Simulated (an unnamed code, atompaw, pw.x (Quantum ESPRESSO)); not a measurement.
**From atom to crystal: PAW (atompaw) potential for hydrogen (H)**

- Element: H (Z = 1)
- Generator: atompaw 4.2.0.5
- Type: PAW
- Functional: PBE
- Relativity: scalar-relativistic
- Frozen core: none
- Valence charge: 1
- Reference configuration: 1s1
- Partial waves: 1s (bound): rc 1.45 bohr; 1s channel at 3.55 Ry: rc 1.45 bohr; 2p channel at 0.25 Ry: rc 1.65 bohr
- Local potential: troulliermartins scheme with l = 2 at 0 Ry, radius 1.25 bohr
- Core correction: none
- Augmentation charge: sinc compensation charge, radius 1.65 bohr; PAW radius 1.65 bohr; waves and projectors: custom rrkj vanderbiltortho

Crystal test: fcc H in pw.x 7.5, no spin, 18³ k-points, Fermi–Dirac smearing 0.01 Ry, cutoffs 40/400 Ry. The reference is all-electron LAPW (unnamed code) with the same functional, mesh and smearing; V0 and B0 come from Birch–Murnaghan fits to the pressures at five volumes. Errors are pseudo minus all-electron; Δ is the rms difference of the E(V) curves that follow from these fits, minima aligned, over ±6 % about the mean V0. Mesh and smearing are coarse, so the numbers serve the comparison and aren't converged zero-temperature values; the lattice is a test structure that the element need not adopt.

```
V (Å³/atom)  P all-electron (GPa)  P pseudo (GPa)
      2.826                  5.78            4.70
      2.901                  2.63            1.66
      2.975                 -0.20           -1.06
      3.049                 -2.74           -3.51
      3.124                 -5.03           -5.72
```

All-electron: a0 = 2.282 Å (V0 = 2.97 Å³/atom), B0 = 107.9 GPa.

Pseudopotential: mean pressure error (GPa): -0.87; a0 (Å): 2.275; a0 error (%): -0.27; B0 error (%): -1.0; Δ (meV/atom): 0.6. The largest radius (1.65 bohr) exceeds half the bond length (1.53 bohr), so the spheres overlap, which is one possible source of error among others.

Task: At the middle volume, how do free energy and pressure move when the wave cutoff is lowered (ecutrho held at 400 Ry)?

Result:

| cutoff (Ry) | shift of F (meV/atom) | shift of P (GPa) |
| --- | --- | --- |
| 18 | +7.7 | -1.09 |
| 24 | +2.2 | -0.06 |
| 32 | +0.9 | -0.01 |

Input at the middle volume:

```
&control
  calculation='scf', prefix='x', pseudo_dir='./', outdir='./tmp', tstress=.true., disk_io='none'
/
&system
  ibrav=0, nat=1, ntyp=1, ecutwfc=40, ecutrho=400, nbnd=7,
  occupations='smearing', smearing='fd', degauss=0.01
/
&electrons
  conv_thr=1e-09, mixing_beta=0.4, electron_maxstep=70
/
ATOMIC_SPECIES
H 1.0 H.UPF
CELL_PARAMETERS angstrom
  0.00000000 1.14152561 1.14152561
  1.14152561 0.00000000 1.14152561
  1.14152561 1.14152561 0.00000000
ATOMIC_POSITIONS crystal
H 0.0000 0.0000 0.0000
K_POINTS automatic
18 18 18 0 0 0
```

```bash
pw.x < H.scf.in > H.scf.out
```

Lines of the output:

```
Message from routine setup:
     using ibrav=0 with symmetry is DISCOURAGED, use correct ibrav instead
     lattice parameter (alat)  =       3.0507  a.u.
     unit-cell volume          =      20.0763 (a.u.)^3
     number of electrons       =         1.00
     number of Kohn-Sham states=            7
     kinetic-energy cutoff     =      40.0000  Ry
     charge density cutoff     =     400.0000  Ry
     scf convergence threshold =      1.0E-09
     Exchange-correlation= SLA PW PBX PBC
     number of k points=   195  Fermi-Dirac smearing, width (Ry)=  0.0100
     iteration #  1     ecut=    40.00 Ry     beta= 0.40
     total energy              =      -1.07590187 Ry
     estimated scf accuracy    <       0.00002160 Ry
     iteration #  2     ecut=    40.00 Ry     beta= 0.40
     total energy              =      -1.07581803 Ry
     estimated scf accuracy    <       0.00000908 Ry
     iteration #  3     ecut=    40.00 Ry     beta= 0.40
     total energy              =      -1.07581670 Ry
     estimated scf accuracy    <       0.00000007 Ry
     iteration #  4     ecut=    40.00 Ry     beta= 0.40
     total energy              =      -1.07581671 Ry
     estimated scf accuracy    <          6.0E-09 Ry
     iteration #  5     ecut=    40.00 Ry     beta= 0.40
     the Fermi energy is     3.8558 ev
!    total energy              =      -1.07581671 Ry
     estimated scf accuracy    <          3.0E-12 Ry
     smearing contrib. (-TS)   =      -0.00045532 Ry
     convergence has been achieved in   5 iterations
          total   stress  (Ry/bohr**3)                   (kbar)     P=      -10.63
     Message from routine punch:
     Nothing written, as per user request (disk_io='none')
```

The run at the middle volume (195 k-points, 5 iterations) took about 2.6 s on one core of a shared host (Intel(R) Xeon(R) Platinum 8488C, 96 threads, 372 GiB, load 65).
